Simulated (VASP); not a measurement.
# Cu₈H: convergence, nudged elastic band

Cu₈H, defect, 9 atoms in the cell. PBE, nudged elastic band; PAW potentials Cu, H (PBE set). VASP 6.6.1.

Wanted: barrier within 0.02 eV.

Path: an interstitial H atom hops to the next site of its kind; Moving images: 3.

The series start from Cutoff ENCUT (eV): 300; k mesh: 4 × 4 × 4; SCF threshold EDIFF (eV): 1e-5; PREC: Normal; LREAL: no. Each series keeps the choices made before it, and each single choice may use up half of a tolerance. Times cover all steps of a run.

## Cutoff ENCUT (eV)

| Cutoff ENCUT (eV) | Barrier (eV) | Time (s) |
|---|---|---|
| 250 | 0.815 | 123 |
| 300 | 0.798 | 139 |
| 350 | 0.798 | 153 |
| 400 | 0.798 | 227 |
| 450 | 0.798 | 242 |
| 500 (reference) | 0.799 | 264 |

Chosen: 300, the loosest value from which every tighter one stays within half of the tolerance.

## k mesh

| k mesh | Barrier (eV) | Time (s) |
|---|---|---|
| 2 × 2 × 2 | 0.712 | 69 |
| 3 × 3 × 3 | 0.815 | 86 |
| 4 × 4 × 4 | 0.798 | 139 |
| 6 × 6 × 6 (reference) | 0.802 | 287 |

Chosen: 4 × 4 × 4.

## SCF threshold EDIFF (eV)

| SCF threshold EDIFF (eV) | Barrier (eV) | Time (s) |
|---|---|---|
| 0.001 | 0.798 | 85 |
| 0.0001 | 0.798 | 110 |
| 1e-5 | 0.798 | 139 |
| 1e-6 (reference) | 0.798 | 170 |

Chosen: 0.001.

## PREC

| PREC | Barrier (eV) | Time (s) |
|---|---|---|
| Normal | 0.798 | 85 |
| Accurate | 0.800 | 151 |

Chosen: Normal; no other choice that stays within half of the tolerance saves 30 % of the time.

## LREAL

| LREAL | Barrier (eV) | Time (s) |
|---|---|---|
| no | 0.798 | 85 |
| Auto | 0.798 | 123 |

Chosen: no.

## All choices together

| Input | Barrier (eV) | Time (s) |
|---|---|---|
| chosen settings | 0.798 | 85 |
| reference settings throughout | 0.803 | 674 |

The tolerance is met.

## The input

INCAR.step1:
```
SYSTEM = Cu8H
PREC = Normal
ENCUT = 300
EDIFF = 0.001
ISMEAR = 1
SIGMA = 0.1
LREAL = .FALSE.
LASPH = .TRUE.
NELM = 100
ALGO = Normal
LWAVE = .FALSE.
LCHARG = .FALSE.
IBRION = 2
NSW = 100
ISIF = 2
EDIFFG = -0.02
POTIM = 0.5
KPAR = 3
```

INCAR.step3:
```
SYSTEM = Cu8H
PREC = Normal
ENCUT = 300
EDIFF = 0.001
ISMEAR = 1
SIGMA = 0.1
LREAL = .FALSE.
LASPH = .TRUE.
NELM = 100
ALGO = Normal
LWAVE = .FALSE.
LCHARG = .FALSE.
IBRION = 1
POTIM = 0.3
NSW = 200
EDIFFG = -0.05
SPRING = -5
IMAGES = 3
```

KPOINTS:
```
Automatic mesh
0
Gamma
  4 4 4
  0 0 0
```

00/POSCAR:
```
Cu8H
1.0
    0.0000000000      3.6150000000      3.6150000000
    3.6150000000      0.0000000000      3.6150000000
    3.6150000000      3.6150000000      0.0000000000
Cu H
8 1
Direct
    0.0000000000      0.0000000000      0.0000000000
    0.9961638626      0.9961638626      0.5038361374
    0.9961638626      0.5038361374      0.9961638626
    0.9961638626      0.5038361374      0.5038361374
    0.5038361374      0.9961638626      0.9961638626
    0.5038361374      0.9961638626      0.5038361374
    0.5038361374      0.5038361374      0.9961638626
    0.5000000000      0.5000000000      0.5000000000
    0.2500000000      0.2500000000      0.2500000000
```

01/POSCAR:
```
Cu8H
1.0
    0.0000000000      3.6150000000      3.6150000000
    3.6150000000      0.0000000000      3.6150000000
    3.6150000000      3.6150000000      0.0000000000
Cu H
8 1
Direct
   -0.0147649812     -0.0020849801     -0.0020957034
    0.9857129688      0.9998911504      0.5001086814
    0.9857127915      0.5001088502      0.9998913190
    0.9720187326      0.5079668356      0.5079775692
    0.4879631221      0.9920336504      0.9920219468
    0.4986041896      0.9601339263      0.5398658225
    0.4986039519      0.5398660736      0.9601341761
    0.4810543362      0.5020844954      0.5020961883
    0.3550948717      0.2499999981      0.2500000000
```

02/POSCAR:
```
Cu8H
1.0
    0.0000000000      3.6150000000      3.6150000000
    3.6150000000      0.0000000000      3.6150000000
    3.6150000000      3.6150000000      0.0000000000
Cu H
8 1
Direct
   -0.0206790650     -0.0043441405     -0.0043338906
    0.9699672292      0.9978475922      0.5021524100
    0.9699670588      0.5021524132      0.9978475889
    0.9660289968      0.5043808784      0.5043706328
    0.4747804602      0.9956293723      0.9956191266
    0.4734396096      0.9430930432      0.5569069542
    0.4734398947      0.5569069551      0.9430930423
    0.4706429078      0.5043338897      0.5043441397
    0.4724128529      0.2499999964      0.2499999961
```

03/POSCAR:
```
Cu8H
1.0
    0.0000000000      3.6150000000      3.6150000000
    3.6150000000      0.0000000000      3.6150000000
    3.6150000000      3.6150000000      0.0000000000
Cu H
8 1
Direct
   -0.0274758850     -0.0079628583     -0.0079735912
    0.9582582183      0.9998921185      0.5001077134
    0.9582580410      0.5001078821      0.9998922871
    0.9593108238      0.5020858099      0.5020965318
    0.4634931508      0.9979146740      0.9979029858
    0.4460735597      0.9601143724      0.5398853766
    0.4460733221      0.5398856263      0.9601146235
    0.4565876664      0.5079623749      0.5079740746
    0.5894210860      0.2500000003      0.2499999985
```

04/POSCAR:
```
Cu8H
1.0
    0.0000000000      3.6150000000      3.6150000000
    3.6150000000      0.0000000000      3.6150000000
    3.6150000000      3.6150000000      0.0000000000
Cu H
8 1
Direct
   -0.0517257973     -0.0038297583     -0.0038297583
    0.9482742027      0.9961702417      0.5038297583
    0.9482742027      0.5038297583      0.9961702417
    0.9444444444      0.5000000000      0.5000000000
    0.4444444444      1.0000000000      1.0000000000
    0.4406146862      0.9961702417      0.5038297583
    0.4406146862      0.5038297583      0.9961702417
    0.4406146862      0.5038297583      0.5038297583
    0.6944444444      0.2500000000      0.2500000000
```

POSCAR.step1:
```
Cu8H
1.0
    0.0000000000      3.6150000000      3.6150000000
    3.6150000000      0.0000000000      3.6150000000
    3.6150000000      3.6150000000      0.0000000000
Cu H
8 1
Direct
    0.0000000000      0.0000000000      0.0000000000
    0.0000000000      0.0000000000      0.5000000000
    0.0000000000      0.5000000000      0.0000000000
    0.0000000000      0.5000000000      0.5000000000
    0.5000000000      0.0000000000      0.0000000000
    0.5000000000      0.0000000000      0.5000000000
    0.5000000000      0.5000000000      0.0000000000
    0.5000000000      0.5000000000      0.5000000000
    0.2500000000      0.2500000000      0.2500000000
```

POSCAR.step2:
```
Cu8H
1.0
    0.0000000000      3.6150000000      3.6150000000
    3.6150000000      0.0000000000      3.6150000000
    3.6150000000      3.6150000000      0.0000000000
Cu H
8 1
Direct
    0.0000000000      0.0000000000      0.0000000000
    0.0000000000      0.0000000000      0.5000000000
    0.0000000000      0.5000000000      0.0000000000
    0.0000000000      0.5000000000      0.5000000000
    0.5000000000      0.0000000000      0.0000000000
    0.5000000000      0.0000000000      0.5000000000
    0.5000000000      0.5000000000      0.0000000000
    0.5000000000      0.5000000000      0.5000000000
   -0.2500000000      0.2500000000      0.2500000000
```

Commands (each step's output is kept before the next begins):
```
cat potpaw_PBE.64/Cu/POTCAR potpaw_PBE.64/H/POTCAR > POTCAR
cp INCAR.step1 INCAR
cp POSCAR.step1 POSCAR
mpirun -np 3 vasp_std > vasp.out
cp POSCAR.step2 POSCAR
mpirun -np 3 vasp_std > vasp.out
# 00 and 04 hold the relaxed ends, the second shifted as a whole so that the mean position stays; the images between are interpolated (pair-distance (IDPP))
cp INCAR.step3 INCAR
mpirun -np 3 vasp_std > vasp.out
```

Limits: the cell holds 9 atoms, so the vacancy or interstitial meets its own images and the barrier isn't that of a lone defect; the middle image stays on the straight, symmetric line between the sites; a way around it wasn't tried.

The chosen input took VASP 6.6.1 85 s on 3 cores (Intel Xeon 6975P-C (Granite Rapids)), a shared host.
